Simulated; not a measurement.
Theory: DFT PBE, scalar-relativistic, plane waves, PAW. Settings: cutoff 420 eV, Γ-centred meshes spaced at most about 0.3 Å⁻¹, and about 0.25 Å⁻¹ or finer for metals (2π included), Gaussian smearing. No spin polarisation.

Temperature and zero-point effects are left out.

Two forms of Nb₂PdSe₅ were relaxed alike.

A.

```yaml
crystal:
  lattice:
    - [-2.36593, 3.68823, 5.71412]
    - [2.36593, -3.68823, 5.71412]
    - [2.36593, 3.68823, -5.71412]
  atoms:
    - { symbol: Nb, position: [0.36993, 0.36993, 0.00000] }
    - { symbol: Nb, position: [0.63007, 0.63007, 0.00000] }
    - { symbol: Pd, position: [0.50000, 0.00000, 0.50000] }
    - { symbol: Se, position: [0.22448, 0.50000, 0.72448] }
    - { symbol: Se, position: [0.77552, 0.50000, 0.27552] }
    - { symbol: Se, position: [0.28358, 0.78358, 0.50000] }
    - { symbol: Se, position: [0.71642, 0.21643, 0.50000] }
    - { symbol: Se, position: [0.00000, 0.00000, 0.00000] }
```

B.

```yaml
crystal:
  lattice:
    - [-2.33331, 2.33331, 6.71837]
    - [2.33331, -2.33331, 6.71837]
    - [2.33331, 2.33331, -6.71837]
  atoms:
    - { symbol: Nb, position: [0.75433, 0.75433, 0.00000] }
    - { symbol: Nb, position: [0.24567, 0.24567, 0.00000] }
    - { symbol: Pd, position: [0.00000, 0.00000, 0.00000] }
    - { symbol: Se, position: [0.50000, 0.50000, 0.00000] }
    - { symbol: Se, position: [0.85912, 0.35912, 0.50000] }
    - { symbol: Se, position: [0.35912, 0.85912, 0.50000] }
    - { symbol: Se, position: [0.14088, 0.64088, 0.50000] }
    - { symbol: Se, position: [0.64088, 0.14088, 0.50000] }
```

Question: Which form is favoured at zero pressure, and by what margin per atom?

Answer: B is lower, by 55 meV/atom. A has space group Immm (No. 71), 24.9 Å³/atom and no gap on its mesh; B has space group I4/mmm (No. 139), 18.3 Å³/atom and no gap. Counting Se atoms around Nb and Pd (those within 1.25 times the shortest such distance or 1.15 times the sum of covalent radii, 1.27 where that leaves under three; a plus sign parts nearer from farther groups), A has Nb 4, Pd 2+4 and B has Nb 8, Pd 8+4. Both come from invented guesses. The lowest form computed isn't among them: it has space group P31m (No. 157), 36.3 Å³/atom and lies 62 meV/atom below the best shown.

Weakly bound directions are ill-defined at this level, which has no dispersion term (Immm), and this can change margins and order among such cells. Cells relaxed within their symmetry can be saddle points. Some types were kept out of the candidates beforehand, so the set may lack a known form.
